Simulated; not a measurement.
# SrGaSiH: stress in a strained cell

SrGaSiH is deformed so: equal xx and yy strain of +1 %. What stress and forces result, by LAPW, PAW and all-electron datasets made for the crystal?

Program: an electronic-structure code. Level of theory: DFT PBEsol, scalar-relativistic. These are calculated values, not measurements.

## Step 1: Starting point

The structure is trigonal, space group P3m1 (No. 156). Conventional cell: a = 4.188 Å, b = 4.188 Å, c = 5.003 Å, α = 90.00°, β = 90.00°, γ = 120.00°. Sr (site symmetry 3m) is surrounded by 3 H at 2.47 Å. Ga (site symmetry 3m) is surrounded by 1 H at 1.77 Å and 3 Si at 2.47 Å. Si (site symmetry 3m) is surrounded by 3 Ga at 2.47 Å. H (site symmetry 3m) is surrounded by 1 Ga at 1.77 Å and 3 Sr at 2.47 Å.

Coordinates:

```xyz
4
Lattice="4.1881 0.0000 0.0000 -2.0940 3.6270 0.0000 0.0000 0.0000 5.0025" Properties=species:S:1:pos:R:3 pbc="T T T"
Sr    0.0000    0.0000    0.0000
Ga    2.0940    1.2090    2.7484
Si    0.0000    2.4180    2.2231
H     2.0940    1.2090    4.5178
```

Atoms are numbered in the order of the input: Sr1, Ga2, Si3, H4.

## Step 2: After the deformation

Space group P3m1 before, P3m1 after.

## Step 3: LAPW, all electrons

The input, input.yaml:

```yaml
crystal:
  lattice:
    - [4.2299805655, 0.0, 0.0]
    - [-2.1149902828, 3.6632706272, 0.0]
    - [0.0, 0.0, 5.0025]
  atoms:
    - { symbol: Sr, position: [0.0, 0.0, 0.0] }
    - { symbol: Ga, position: [0.6666666667, 0.3333333333, 0.5494] }
    - { symbol: Si, position: [0.3333333333, 0.6666666667, 0.4444] }
    - { symbol: H, position: [0.6666666667, 0.3333333333, 0.9031] }
kpoints:
  mp_grid: { grid: [7, 7, 5] }
  band_path:
    path:
      - [0.0, 0.0, 0.0]
      - [0.5, 0.0, 0.0]
      - [0.3333333333, 0.3333333333, 0.0]
      - [0.0, 0.0, 0.0]
      - [0.0, 0.0, 0.5]
      - [0.5, 0.0, 0.5]
      - [0.3333333333, 0.3333333333, 0.5]
      - [0.0, 0.0, 0.5]
      - [0.5, 0.0, 0.5]
    npoints: 5
scf:
  occupations: { method: fermi_dirac, width: 0.02 }
hamiltonian:
  xc: pbesol
  pseudopotentials: { kind: all_electron, lapw: { basis_error: 0.0005 } }
output:
  forces: true
  stress: true
  eigenvalues: true
```

Launch:

```console
> dft run input.yaml --threads 1 --pin off --max-ram 4096MiB --backend cpu --events-out ev --progress --plain --runs-dir out
```

## Step 4: PAW with frozen cores

The input, input.yaml:

```yaml
crystal:
  lattice:
    - [4.2299805655, 0.0, 0.0]
    - [-2.1149902828, 3.6632706272, 0.0]
    - [0.0, 0.0, 5.0025]
  atoms:
    - { symbol: Sr, position: [0.0, 0.0, 0.0] }
    - { symbol: Ga, position: [0.6666666667, 0.3333333333, 0.5494] }
    - { symbol: Si, position: [0.3333333333, 0.6666666667, 0.4444] }
    - { symbol: H, position: [0.6666666667, 0.3333333333, 0.9031] }
kpoints:
  mp_grid: { grid: [7, 7, 5] }
scf:
  occupations: { method: fermi_dirac, width: 0.02 }
hamiltonian:
  xc: pbesol
  pseudopotentials: { kind: paw }
output:
  forces: true
  stress: true
  eigenvalues: true
  efg: { contact_densities: true }
```

## Step 5: Datasets made for this crystal

Changes to input.yaml since step 4:

```diff
@@ -16,3 +16,3 @@
   xc: pbesol
-  pseudopotentials: { kind: paw }
+  pseudopotentials: { kind: all_electron, datasets: crystal }
 output:
```

(Steps that only read results are left out.)

Q: Predict the outcome of this session. Wanted: pressure; largest shear or deviatoric stress.

As calculated:

```
                                 quantity                                              value
                                 pressure  LAPW -3.49, PAW -3.48, crystal datasets -3.49 GPa
largest shear or deviatoric stress (LAPW)                                           0.66 GPa
```

What this shows: The largest part of the stress beyond the pressure is 0.66 GPa in size, in the zz component; the atoms are carried along and not relaxed. No run of the undeformed cell stands beside it, so pressure and stress hold what the given cell had before the change, as far as its symmetry allows. PAW: stress within 0.01 GPa of LAPW, forces within 2 meV/Å. Crystal datasets: stress within 0.01 GPa of LAPW, forces within 1 meV/Å.

Run times: 3 timed runs behind this (inputs of 4 atoms) needed 7.7 to 84 s of wall time each, on one thread of Arm Neoverse V1. The hosts were shared with other jobs. The program was a development build.
